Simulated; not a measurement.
**From three elastic constants to directional properties of Na3IO**

Level of theory: DFT PBE, scalar-relativistic, plane waves, PAW. Settings: 420 eV plane-wave cutoff, Γ-centred 6×6×6 mesh, fixed occupations. No spin polarisation.

The cell is fixed (symmetry leaves no force on the atoms) and stands under 0.0 GPa:
```cif
data_structure
_symmetry_space_group_name_H-M 'Pm-3m'
_symmetry_Int_Tables_number 221
_cell_length_a 4.7359
_cell_length_b 4.7359
_cell_length_c 4.7359
_cell_angle_alpha 90.000
_cell_angle_beta 90.000
_cell_angle_gamma 90.000
_cell_volume 106.22
loop_
_atom_site_label
_atom_site_type_symbol
_atom_site_symmetry_multiplicity
_atom_site_Wyckoff_symbol
_atom_site_fract_x
_atom_site_fract_y
_atom_site_fract_z
_atom_site_occupancy
I1 I 1 a 0.00000 0.00000 0.00000 1
O1 O 1 b 0.50000 0.50000 0.50000 1
Na1 Na 3 c 0.50000 0.50000 0.00000 1
```

The cell is the ideal cubic antiperovskite prototype; whether it is the stable structure of this composition wasn't checked.

With ions relaxed, on the cubic axes: C11 = 53.1, C12 = 17.3, C44 = 22.0 GPa. The density is 3.312 g/cm³. Zone-centre modes weren't checked beside this run.

Q: Is the crystal stable against strain, and how anisotropic is it?

A: Born's conditions hold: C11 + 2C12 = 87.8, C11 − C12 = 35.8 and C44 = 22.0 GPa are all positive. B = (C11 + 2C12)/3 = 29.3 GPa. The two shear moduli are C44 and C′ = (C11 − C12)/2 = 17.9 GPa, so Zener's ratio is A = C44/C′ = 1.23: the tetragonal shear C′ is the soft one, as in many fcc and bcc metals and zincblende crystals. The Cauchy pressure C12 − C44 is -4.7 GPa; it would vanish for pair forces between atoms on inversion centres at zero pressure, and a negative value is usual with directional bonding, though many-body forces give one in some ionic oxides too.

Q: Give the sound speeds along the three symmetry directions.

A: The Christoffel equation gives ρv² for each branch:
| direction | branch | ρv² | GPa | v (m/s) |
| --- | --- | --- | --- | --- |
| [100] | L | C11 | 53.1 | 4006 |
| [100] | T (×2) | C44 | 22.0 | 2577 |
| [110] | L | (C11 + C12 + 2C44)/2 | 57.2 | 4157 |
| [110] | T, u ∥ [001] | C44 | 22.0 | 2577 |
| [110] | T, u ∥ [1-10] | (C11 − C12)/2 | 17.9 | 2326 |
| [111] | L | (C11 + 2C12 + 4C44)/3 | 58.6 | 4206 |
| [111] | T (×2) | (C11 − C12 + C44)/3 | 19.3 | 2412 |

Q: How does Young's modulus depend on direction?

A: Inverting gives S11 = 22.403, S12 = -5.506, S44 = 45.455 TPa⁻¹. Along a unit vector (l, m, n), 1/E = S11 − 2(S11 − S12 − S44/2)(l²m² + m²n² + n²l²), where the last bracket is 0, 1/4 and 1/3 for [100], [110] and [111]: E = 45, 50 and 53 GPa. With A > 1 the body diagonal is stiffest. For a film on (001), the biaxial modulus is C11 + C12 − 2C12²/C11 = 59 GPa and the normal strain is −2C12/C11 = -0.65 times the in-plane one.

Run time: the PBE elastic-constant run behind this (5 atoms in its input) took 73 s (wall time) on one thread (processor not recorded). Command: `dft run input.yaml --threads 1 --pin off --max-ram 1228MiB --backend cpu --events-out ev --progress --plain --runs-dir out`. The program was a development build.
